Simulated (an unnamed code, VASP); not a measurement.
## One calculation of SiS2, two programs

```xyz
3
Lattice="3.2165 0.0000 0.0000 -1.6083 2.7856 0.0000 0.0000 0.0000 32.0000" Properties=species:S:1:pos:R:3 pbc="T T T"
Si    0.0000    0.0000   16.0000
S     0.0000    1.8570   17.4549
S     0.0000    1.8570   14.5451
```

The cell was built by a generator and needn't be a form met in nature.

Alike in both runs: functional PBE; dispersion D3(BJ); k mesh 9 × 9 × 1; occupations gaussian, width 0.1 eV; no spin polarisation.

The unnamed code relaxed the structure, and its values are those at the end. VASP's run is a single point on that final structure, the one shown.

```csv
,VASP,unnamed code
version,VASP 6.6.1,unnamed code
potentials or method,"VASP PAW PBE potentials, release 64 (Si, S)","scalar-relativistic, plane waves, PAW"
plane-wave cutoff (eV),520,420
valence electrons in the cell,16,16
```

|  | VASP | unnamed code | unnamed code less VASP |
| --- | --- | --- | --- |
| gap on the k mesh at the Fermi level (eV) | 0.24 | 0.24 | +0.004 |
| least direct gap on the mesh (eV) | 1.30 | 1.29 | -0.009 |
| rms of the force components (eV/Å) | 0.015 | 0.001 | -0.0147 |

As with any semilocal functional, this PBE gap is likely too small.
